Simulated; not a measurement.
## Two states of LiPH$_{2}$O$_{2}$

```yaml
crystal:
  lattice:
    - [5.26932, 0.00000, 0.00000]
    - [-2.57807, -4.75518, 0.00000]
    - [0.00000, 0.00000, 16.10890]
  atoms:
    - { symbol: Li, position: [0.34214, 0.47426, 0.31417] }
    - { symbol: Li, position: [0.35756, 0.97521, 0.31678] }
    - { symbol: P, position: [0.86239, 0.94267, 0.20814] }
    - { symbol: P, position: [0.40592, 0.26920, 0.01177] }
    - { symbol: H, position: [0.87509, 0.74331, 0.14810] }
    - { symbol: H, position: [0.41019, 0.03280, 0.08882] }
    - { symbol: H, position: [0.40311, 0.38795, 0.09417] }
    - { symbol: H, position: [0.85229, 0.09955, 0.14162] }
    - { symbol: O, position: [0.09420, 0.08743, 0.25837] }
    - { symbol: O, position: [0.60769, 0.32195, 0.36379] }
    - { symbol: O, position: [0.55598, 0.81941, 0.24028] }
    - { symbol: O, position: [0.14292, 0.61830, 0.37584] }
```

Single point with PBEsol. Cutoff 420 eV, PAW datasets, 4×4×1 (shifted by 0, 0.5, 0 steps) k mesh, gaussian filling (width 0.062 eV).

State A: no moments (collinear spin). State B: O10 up, O12 up (collinear spin).

Question: Which state is lower, and how do they differ?

Answer: State B is lower by 106.0 meV an atom at zero smearing; in free energy at this smearing B lies -105.0 meV an atom from A.

| state | free energy (meV/atom) | largest moment in a small sphere (μB) | net moment (μB/cell) | gap on mesh (eV) | pressure (GPa) | largest force (eV/Å) |
| --- | --- | --- | --- | --- | --- | --- |
| A | 105.0 | 0.00 | 0.00 | metal | 0.3 | 11.92 |
| B | 0.0 | 1.15 | 2.00 | 0.09 (under the smearing) | 1.1 | 12.60 |

Origin: a slab in vacuum, so it need not be a known compound. Caveats: the exchange-correlation potential is rough where the density is thin; the k mesh is coarse if the cell is a metal; atoms or cell far from equilibrium; stress is the mean over slab and vacuum; the input typed no starting moments.

Timing: of two timed runs behind this (inputs of 12 atoms), the shorter needed 2 min of wall time and the longer 2.4 min, on 2 threads (processor not recorded). The program was a development build.
